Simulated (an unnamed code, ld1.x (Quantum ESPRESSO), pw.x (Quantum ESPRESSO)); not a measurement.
# From atom to crystal: TM potential for S

| Property | Result |
| --- | --- |
| Element | S (Z = 16) |
| Generator | ld1.x (Quantum ESPRESSO) 7.5 |
| Type | norm-conserving Troullier–Martins (Kleinman–Bylander form) |
| Functional | PBEsol |
| Relativity | scalar-relativistic |
| Frozen core | [Ne] |
| Valence charge | 6 |
| Reference configuration | 3s2 3p3.5 (charge +0.5) |
| Partial waves | 3s (bound): rc 1.40 bohr; 3p (bound): rc 1.25 bohr; 3d channel at 0.15 Ry: rc 1.45 bohr |
| Local potential | all-electron potential smoothed inside 1.05 bohr (lloc = -1) |
| Core correction | Bessel-smoothed model core, default radius (core density twice the valence density) |

Atomic tests: cutoffs needed: 55 Ry and 110 Ry (the cutoffs (Ry, on a coarse ladder) from which the occupation-weighted sum of valence levels, in a spherical-Bessel basis at the reference potential, stays within 10 and 1 mRy of its value at 400 Ry); ghost test: no extra level below or beside the all-electron valence levels (s, p, d, f tested) (spherical-Bessel basis up to 400 Ry, 20 bohr box); largest excitation error: +22 meV (all-electron minus pseudo) for 3s2 3p2, out of 7 test configurations.

Crystal test: bcc S in pw.x 7.5, no spin, 15³ k-points, Fermi–Dirac smearing 0.01 Ry, cutoffs 135/540 Ry. The reference is all-electron LAPW (unnamed code) with the same functional, mesh and smearing; V0 and B0 come from Birch–Murnaghan fits to the pressures at five volumes. Errors are pseudo minus all-electron; Δ is the rms difference of the E(V) curves that follow from these fits, minima aligned, over ±6 % about the mean V0. Mesh and smearing are coarse, so the numbers serve the comparison and aren't converged zero-temperature values; the lattice is a test structure that the element need not adopt.

All-electron: a0 = 3.102 Å (V0 = 14.93 Å³/atom), B0 = 97.2 GPa.

Q: How far does the potential miss the all-electron equation of state?

A: mean pressure error (GPa): -0.66; a0 (Å): 3.095; a0 error (%): -0.22; B0 error (%): +0.9; Δ (meV/atom): 2.1.

```csv
V (Å³/atom),P all-electron (GPa),P pseudo (GPa)
14.098,6.27,5.51
14.469,3.25,2.54
14.840,0.59,-0.07
15.211,-1.75,-2.36
15.582,-3.81,-4.38
```

Q: At the middle volume, how do free energy and pressure move when the wave cutoff is lowered (ecutrho kept at four times it)?

A:

| cutoff (Ry) | shift of F (meV/atom) | shift of P (GPa) |
| --- | --- | --- |
| 61 | +54.0 | -2.43 |
| 81 | +16.4 | +0.05 |
| 108 | +8.2 | -0.32 |

The 8 pw.x runs together took about 3.7 min on one core of a shared server CPU.
